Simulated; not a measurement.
Level of theory: DFT PBE, scalar-relativistic, plane waves, PAW. All cells share a 420 eV cutoff and Γ-centred k meshes spaced at most about 0.3 Å⁻¹ (about 0.25 or finer for metals, 2π included). Collinear spin in cells that started with moments and kept them past the coarse steps, no spin elsewhere.

These are static total energies at zero pressure. All come from trial cells, and lower structures may exist.

Problem. Which of these relaxed structures of MnGaC6N6 is the lowest in energy?
1.

```
Mn Ga C N
1.0
     0.00000    5.15422    5.15422
     5.15422    0.00000    5.15422
     5.15422    5.15422    0.00000
Mn Ga C N
1 1 6 6
Direct
  0.00000 0.00000 0.00000
  0.50000 0.50000 0.50000
  0.81034 0.18966 0.18966
  0.18966 0.81034 0.18966
  0.18966 0.18966 0.81034
  0.18966 0.81034 0.81034
  0.81034 0.18966 0.81034
  0.81034 0.81034 0.18966
  0.69722 0.30278 0.30278
  0.30278 0.69722 0.30278
  0.30278 0.30278 0.69722
  0.30278 0.69722 0.69722
  0.69722 0.30278 0.69722
  0.69722 0.69722 0.30278
```

2.

```
Mn Ga C N
1.0
     0.00000    5.23009    5.23009
     5.23009    0.00000    5.23009
     5.23009    5.23009    0.00000
Mn Ga C N
1 1 6 6
Direct
  0.50000 0.50000 0.50000
  0.00000 0.00000 0.00000
  0.79589 0.20411 0.20411
  0.20411 0.79589 0.20411
  0.20411 0.20411 0.79589
  0.20411 0.79589 0.79589
  0.79589 0.20411 0.79589
  0.79589 0.79589 0.20411
  0.68446 0.31554 0.31554
  0.31554 0.68446 0.31554
  0.31554 0.31554 0.68446
  0.31554 0.68446 0.68446
  0.68446 0.31554 0.68446
  0.68446 0.68446 0.31554
```

Solution. 1. It has space group Fm-3m (No. 225); the next, 2, with space group Fm-3m (No. 225), lies 115 meV/atom higher. Largest moments: 1 1.6 μB, 2 1.6 μB. The shortest distance is 1.17 Å (C–N) in the lowest and 1.17 Å (C–N) in the next. Even the lowest lies +0.29 eV/atom against the elements.

The magnetic state reached may not be the lowest. Cells relaxed within their symmetry can be saddle points. Some types were kept out of the candidates beforehand, so the set may lack a known form.

Run times: of two of the runs behind this (PBE cell relaxation; inputs of 14 atoms), the shorter needed 48 s of wall time and the longer 88 s, on one thread of AMD EPYC 9R45 (Zen 5) or Intel Xeon 6975P-C (Granite Rapids). Launch command: `dft run input.yaml --threads 1 --pin off --max-ram 2560MiB --backend cpu --events-out ev --progress --plain --runs-dir out`. The hosts were shared with other jobs. The program was a development build.
